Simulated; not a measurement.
Strain and the gap of ZnCdS2 (ordering on zincblende)

ZnCdS2, ordered on the zincblende lattice (P-4m2) with 4 atoms a cell, relaxed with r2SCAN. Space group P-4m2 (No. 115), tetragonal; conventional cell a = 3.957 Å, c = 5.700 Å, 22.32 Å³ an atom. Zn has 4 S at 2.35 Å; S has 2 Zn at 2.35 Å and 2 Cd at 2.53 Å; Cd has 4 S at 2.53 Å.

The axes x, y and z are those of this cell:
```yaml
crystal:
  lattice:
    - [3.95734, 0.00000, 0.00000]
    - [0.00000, 3.95734, 0.00000]
    - [0.00000, 0.00000, 5.70013]
  atoms:
    - { symbol: Zn, position: [0.00000, 0.00000, 0.00000] }
    - { symbol: S, position: [0.00000, 0.50000, 0.22403] }
    - { symbol: Cd, position: [0.50000, 0.50000, 0.50000] }
    - { symbol: S, position: [0.50000, 0.00000, 0.77597] }
```

Unstrained: PBE gives a direct gap of 1.443 eV at Γ. r2SCAN gives a direct gap of 1.928 eV at Γ. With HSE06 the gap is 2.550 eV and direct, at Γ. Meshes: PBE 6×6×4, r2SCAN 6×6×4, HSE06 4×4×4. Strains are changes of length per length, and xy shears are angles. After each strain the atoms were relaxed again with r2SCAN within the symmetry that the strain leaves, so tilts or polar shifts that break it weren't tested; points keep the names that they have in the unstrained zone. No spin polarisation. The prototype was imposed, so other structures may be more stable.

Changes of the least gap in eV (an overlap counts as a negative gap):
```
                                      strain  volume change (%)  space group     PBE  r2SCAN   HSE06  energy rise, r2SCAN (meV/atom)
                    uniaxial +3.59 % along x               +3.6         Pmm2  -0.171  -0.181  -0.190                             9.3
xy shear, engineering strain (angle) -3.35 %                0.0         C222  -0.052  -0.053  -0.054                             1.1
```

Uniaxial +3.59 % along x, other directions held. HSE06: the gap goes from 2.550 to 2.360 eV (-0.190 eV); with r2SCAN the top three valence levels at Γ, grouped 2+1 from the top over 166 meV, become 1+1+1 over 193 meV. Stress change with r2SCAN, compression positive: xx -3.62, yy -1.14, zz -1.95 GPa.

Xy shear, engineering strain (angle) -3.35 %. HSE06: the gap goes from 2.550 to 2.496 eV (-0.054 eV); with r2SCAN the top three valence levels at Γ, grouped 2+1 from the top over 166 meV, become 1+1+1 over 216 meV. Stress change with r2SCAN, compression positive: xx -0.02, yy -0.02, zz +0.03, xy +0.47 GPa.

The runs are scalar-relativistic, without spin-orbit coupling.

The meshes of the hybrids are coarse, so their gaps aren't converged to the digits shown.

The splittings at Γ are without spin-orbit coupling, which regroups them where it is of like size or larger.

Wall time of the runs with 4 atoms in the input: PBE single point (2 runs), 3.1 to 3.7 s each on 4 threads; PBE band structure, 7.5 s on 2 threads; r2SCAN single point (3 runs), 7.1 to 9.6 s each on 2 to 4 threads; PBE relaxation, 24 s on 2 threads; r2SCAN relaxation, 32 s on 2 threads; HSE06 single point (3 runs), 50 to 67 s each on 2 to 4 threads. They ran on Arm Neoverse V1 (where recorded). Launch command of the longest: `dft run input.yaml --threads 2 --pin off --max-ram 2211MiB --backend cpu --events-out ev --progress --plain --runs-dir out`. Each time covers all that its run computed. Some hosts were shared, and the program was a development build.
